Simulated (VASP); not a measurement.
# C₅₂N: relaxation of the atoms

C₅₂N, defect, 53 atoms in the cell. PBE; PAW potentials N, C (PBE set).

## Input

INCAR:
```
ALGO = Normal ; EDIFF = 1E-6
EDIFFG = -0.02 ; ENCUT = 450
GGA = PE ; IBRION = 2
ISIF = 2 ; ISMEAR = 0
ISPIN = 2 ; LASPH = T
LCHARG = F ; LORBIT = 11
LREAL = Auto ; LWAVE = F
MAGMOM = 0.14 0 0.14 0 0 0 0.14 0 0 0 0 0 0 0 0 0 0 0 0.14 0 0 0 0 0 0 0 0 0.14 0 0.14 0 0 0 0 0 0.14 0 0 0 0 0 0 0 0 0 0 0 0 0 0 0 0 0 ; NCORE = 2
NELM = 100 ; NSW = 80
NUPDOWN = 1 ; PREC = Normal
SIGMA = 0.02
```

KPOINTS:
```
k-points
0
Gamma
  1 1 1
```

POSCAR:
```
C52N
1.0
    0.0000000000      5.3501100000      5.3501100000
    5.3501100000      0.0000000000      5.3501100000
    5.3501100000      5.3501100000      0.0000000000
N C
1 52
Direct
    0.2468460000      0.2508380000      0.2502230000
    0.2500000000      0.2500000000      0.5833330000
    0.2538700000      0.2477070000      0.9171350000
    0.2500000000      0.5833330000      0.2500000000
    0.2500000000      0.5833330000      0.5833330000
    0.2500000000      0.5833330000      0.9166670000
    0.2495020000      0.9218830000      0.2454950000
    0.2500000000      0.9166670000      0.5833330000
    0.2500000000      0.9166670000      0.9166670000
    0.5833330000      0.2500000000      0.2500000000
    0.5833330000      0.2500000000      0.5833330000
    0.5833330000      0.2500000000      0.9166670000
    0.5833330000      0.5833330000      0.2500000000
    0.5833330000      0.5833330000      0.5833330000
    0.5833330000      0.5833330000      0.9166670000
    0.5833330000      0.9166670000      0.2500000000
    0.5833330000      0.9166670000      0.5833330000
    0.5833330000      0.9166670000      0.9166670000
    0.9258810000      0.2541020000      0.2463910000
    0.9166670000      0.2500000000      0.5833330000
    0.9166670000      0.2500000000      0.9166670000
    0.9166670000      0.5833330000      0.2500000000
    0.9166670000      0.5833330000      0.5833330000
    0.9166670000      0.5833330000      0.9166670000
    0.9166670000      0.9166670000      0.2500000000
    0.9166670000      0.9166670000      0.5833330000
    0.9166670000      0.9166670000      0.9166670000
    0.1658800000      0.1623750000      0.5000350000
    0.1666670000      0.1666670000      0.8333330000
    0.1612200000      0.5063070000      0.1683700000
    0.1666670000      0.5000000000      0.5000000000
    0.1666670000      0.5000000000      0.8333330000
    0.1666670000      0.8333330000      0.1666670000
    0.1666670000      0.8333330000      0.5000000000
    0.1666670000      0.8333330000      0.8333330000
    0.4945320000      0.1775650000      0.1662630000
    0.5000000000      0.1666670000      0.5000000000
    0.5000000000      0.1666670000      0.8333330000
    0.5000000000      0.5000000000      0.1666670000
    0.5000000000      0.5000000000      0.5000000000
    0.5000000000      0.5000000000      0.8333330000
    0.5000000000      0.8333330000      0.1666670000
    0.5000000000      0.8333330000      0.5000000000
    0.5000000000      0.8333330000      0.8333330000
    0.8333330000      0.1666670000      0.1666670000
    0.8333330000      0.1666670000      0.5000000000
    0.8333330000      0.1666670000      0.8333330000
    0.8333330000      0.5000000000      0.1666670000
    0.8333330000      0.5000000000      0.5000000000
    0.8333330000      0.5000000000      0.8333330000
    0.8333330000      0.8333330000      0.1666670000
    0.8333330000      0.8333330000      0.5000000000
    0.8333330000      0.8333330000      0.8333330000
```

Commands:
```
cat potpaw_PBE.64/N/POTCAR potpaw_PBE.64/C/POTCAR > POTCAR
mpirun -np 4 vasp_gam > vasp.out
```

## Result

- Ionic steps: 15
- SCF steps in all: 111

Ionic steps:

| Step | Energy (eV) | Largest force (eV/A) | SCF steps |
|---|---|---|---|
| 1 | -459.97530 | 5.3889 | 17 |
| 2 | -459.82504 | 5.2716 | 11 |
| 3 | -461.47941 | 1.5728 | 10 |
| 4 | -461.71918 | 1.5014 | 10 |
| 5 | -461.88205 | 0.6490 | 8 |
| 6 | -461.88591 | 0.7111 | 8 |
| 7 | -461.93322 | 0.2456 | 8 |
| 8 | -461.93847 | 0.1763 | 8 |
| 9 | -461.94171 | 0.0897 | 6 |
| 10 | -461.94328 | 0.0694 | 6 |
| 11 | -461.94336 | 0.0701 | 4 |
| 12 | -461.94413 | 0.0328 | 5 |
| 13 | -461.94413 | 0.0349 | 2 |
| 14 | -461.94440 | 0.0222 | 5 |
| 15 | -461.94441 | 0.0185 | 3 |

VASP 6.6.1 took 260 s on 4 cores (Intel Xeon Platinum 8559C (Emerald Rapids)), a shared host.
